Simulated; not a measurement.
Ga4SbN3 (ordering on zincblende): the band gap by level of theory

All numbers come from an electronic-structure code. (Calculated; non-magnetic; the phase may be known or hypothetical.)

Ga4SbN3 as one 8-atom ordering (P-4m2) on the zincblende lattice, relaxed with r2SCAN. It is tetragonal, P-4m2 (No. 115); conventional cell a = 3.139 Å, c = 12.327 Å, 15.19 Å³ an atom. N is surrounded by 4 Ga at 1.94–1.97 Å; Ga is surrounded by 4 N at 1.94 Å; N is surrounded by 4 Ga at 1.94 Å; Ga is surrounded by 2 N at 1.97 Å and 2 Sb at 3.12 Å; Sb is surrounded by 4 Ga at 3.12 Å and 4 Sb at 3.14 Å.

Relaxed lattice by functional, symmetry kept:
```csv
functional,k mesh,a (Å),c (Å),volume (Å³/atom)
PBE,8×8×4,3.189,12.336,15.69
r2SCAN,8×8×2,3.139,12.327,15.19
```

Band edges at fixed r2SCAN geometry:
```json
{"level": "PBE", "k mesh": "8×8×2", "gap (eV)": "none (overlap 1.87)", "kind": "–", "edges": "–", "least direct gap (eV)": "–", "rough cost": "50 core-seconds"}
{"level": "PBE+SOC", "k mesh": "8×8×2", "gap (eV)": "none (overlap 1.85)", "kind": "–", "edges": "–", "least direct gap (eV)": "–", "rough cost": "3 core-minutes"}
{"level": "r2SCAN", "k mesh": "8×8×2", "gap (eV)": "none (overlap 2.04)", "kind": "–", "edges": "–", "least direct gap (eV)": "–", "rough cost": "50 core-seconds"}
```
All runs use a smearing of 0.02 eV.
Wave cutoffs: 420 eV, 500 eV (r2SCAN).
Points off the special ones are mesh points or PBE's searched band edges, reused at the other levels.
Costs come from shared machines and give only the order; PBE's includes the band path. The runs had 4 threads of Arm Neoverse V2, with other jobs on the host.

With r2SCAN the bands overlap by 2.04 eV (counted from 1, band 41 peaks at M–Γ (0.80 of the way from M) and band 42 bottoms out at M–Γ (0.50 of the way from M)): no gap. With PBE+SOC the bands overlap by 1.85 eV (counted from 1, band 82 peaks at M–Γ (0.80 of the way from M) and band 83 bottoms out at X): no gap.

No level opens a gap, but no hybrid is among them, and semilocal functionals can close a real gap.

Only the levels marked +SOC include spin-orbit coupling.

Overlapping bands make a metal at that level, for which these meshes are coarse; small forces, stresses and energy differences are uncertain.
